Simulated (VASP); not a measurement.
HfS2: single point with PBE+D3(BJ)

The system is HfS2, a slab with vacuum.

```
CELL_PARAMETERS angstrom
3.78359 0.00000 0.00000
-1.89179 3.27668 0.00000
0.00000 0.00000 32.00000
ATOMIC_POSITIONS crystal
Hf 0.00000 0.00000 0.50000
S 0.33333 0.66667 0.55014
S 0.66667 0.33333 0.44986
```

The cell was built by a generator and needn't be a form met in nature.

```
Program                : VASP 6.6.1
Task                   : single point
Functional             : PBE
Dispersion             : D3(BJ)
Potentials or basis    : VASP PAW PBE potentials, release 64 (Hf_pv, S)
Cutoff                 : 520 eV
k mesh                 : 6 × 6 × 1
Occupations            : gaussian, width 0.1 eV
Spin                   : no spin polarisation
Dipole correction      : yes
Further INCAR settings : ALGO = Normal; EDIFF = 1e-07; NBANDS = 18
```

The largest force is 2.169 eV/Å. The band gap on the k mesh is 1.11 eV, indirect (least direct gap 1.97 eV). The dispersion energy per atom is -0.200 eV.

Forces on the atoms (eV/Å):
```
Hf   0.000  0.000  0.000
S    0.000  0.000 -2.169
S    0.000  0.000  2.169
```

Levels at points of the mesh, in eV from the valence-band top:
```tsv
k point	band 7	band 8	band 9	band 10	band 11	band 12	band 13	band 14	band 15	band 16
(0.00, 0.00, 0.00)	-1.93	-1.93	-0.82	0.00	0.00	1.98	1.98	2.28	4.59	4.68
(0.50, 0.00, 0.00)	-2.65	-2.02	-1.90	-1.23	-0.86	1.11	3.59	3.72	5.14	5.61
```

It took 66 s on 1 thread of Intel(R) Xeon(R) 6975P-C (Granite Rapids) (shared host), peak memory 0.43 GiB.

Caveat: spin-orbit coupling is left out, which moves the levels of the heavy elements. As with any semilocal functional, this PBE gap is likely too small.
